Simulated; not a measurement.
Notes on Cu2Sn

```xyz
6
Lattice="2.1442 3.7298 0.0055 -2.0537 3.6775 -0.0477 0.0648 -0.0297 5.1222" Properties=species:S:1:pos:R:3 pbc="T T T"
Cu   -0.0280    2.4387    1.2508
Cu    0.1456    5.1310    3.7647
Cu    2.0558    3.6497    4.9495
Cu    0.1033    0.1405    2.7693
Sn    0.0028    2.3113    3.5895
Sn   -0.1407    4.8927    1.2630
```

The numbers come from plane-wave PAW DFT: r2SCAN, no spin polarisation, 500 eV, 5×5×4 (shifted by 0.5, 0.5, 0 steps) k points, fermi-dirac occupations (width 0.0589 eV). Nothing was relaxed.

Task: Is it stable against the elements?

Result: 0.66 eV an atom against the elements' usual phases (free molecules for gases, crystals otherwise, with no correction for O₂ or N₂), so at this geometry it isn't bound against them. Relaxing would lower it.

Task: Is there a gap?

Result: It is a metal, with about 1.3 states/eV a cell as the mean within 0.25 eV of the Fermi level, mostly Sn p (43 %), Cu d (19 %) and Sn s (16 %).

Task: What do density and ELF say about some of the short contacts?

Result: Cu–Cu at 2.19 Å: least valence density 0.51 e/Å³ and ELF 0.22 there. Cu–Sn at 2.21 Å: least valence density 0.64 e/Å³ and ELF 0.29 there. Both are smooth PAW fields, read partly inside the augmentation spheres.

Task: What does the stress say?

Result: The pressure is 36.9 GPa (compression positive), so with the atoms held at these fractions the cell would first expand; the forces are large, so a full relaxation may end otherwise. The principal stresses 30.7, 37.9, 42.2 GPa differ, so its shape would change too.

Task: How is the charge shared?

Result: Bader charges in e: Cu -0.32 to -0.00, Sn +0.21 to +0.38. In the mean Sn gives up most and Cu takes most, against the order of Pauling's electronegativities.

Origin: a cell with some sites substituted, so it need not be a known compound. Caveats: the k mesh is coarse if the cell is a metal; atoms or cell far from equilibrium.

The run behind this (6 atoms in its input) took 4.6 min of wall time on 2 threads (processor not recorded). Launch command: `dft run input.yaml --threads 2 --pin off --max-ram 2560MiB --backend cpu --events-out ev --progress --plain --runs-dir out`. The program was a development build.
